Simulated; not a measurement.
**Kick test of a cell of ZrGe2**

It was reached by relaxing an invented guess, and it needn't be the stable form of this composition.

All numbers below come from an electronic-structure code, DFT PBE, scalar-relativistic, plane waves, PAW. Settings: cutoff 420 eV, Γ-centred mesh 8×8×8 on the computed 6-atom cell, Gaussian smearing of 0.10 eV; no spin polarisation.

The cell below (6 atoms, space group Cmcm (No. 63)) is relaxed within its symmetry.

```cif
data_structure
_symmetry_space_group_name_H-M 'P 1'
_symmetry_Int_Tables_number 1
_cell_length_a 7.8042
_cell_length_b 7.8042
_cell_length_c 3.8142
_cell_angle_alpha 90.000
_cell_angle_beta 90.000
_cell_angle_gamma 151.485
_cell_volume 110.90
loop_
_atom_site_label
_atom_site_type_symbol
_atom_site_fract_x
_atom_site_fract_y
_atom_site_fract_z
_atom_site_occupancy
Zr1 Zr 0.10461 0.89539 0.75000 1
Zr2 Zr 0.89539 0.10461 0.25000 1
Ge1 Ge 0.25019 0.74981 0.25000 1
Ge2 Ge 0.74981 0.25019 0.75000 1
Ge3 Ge 0.44029 0.55971 0.75000 1
Ge4 Ge 0.55971 0.44029 0.25000 1
```

For the test a repeat of it with 12 atoms (edges 3.81, 7.69, 7.80 Å) was strained at random (σ = 1.5 % a component), the atoms were moved at random (σ = 0.05 Å), and all was relaxed again on a coarse 6×4×4 mesh (in the run’s order of axes) with 0.20 eV smearing, with no symmetry imposed.

Question: What happens?

Answer: It returns, within 1 meV/atom of the unmoved cell on that mesh and with the same symmetry when read at 0.1 Å. No instability shows in this cell; modes of other wave vectors, which need another repeat, aren't tested.

Wall times, where recorded: PBE single point (12 atoms), 59 s; PBE cell relaxation (2 runs, 6 to 12 atoms), 6.6 to 19 min each. They ran on one thread of Intel Xeon at 2.5 GHz (Skylake/Cascade Lake). Launch command: `dft run input.yaml --threads 1 --pin off --max-ram 2560MiB --backend cpu --events-out ev --progress --plain --runs-dir out`. The times give a sense of scale, and aren't a controlled comparison. The hosts were shared, and the program was a development build.
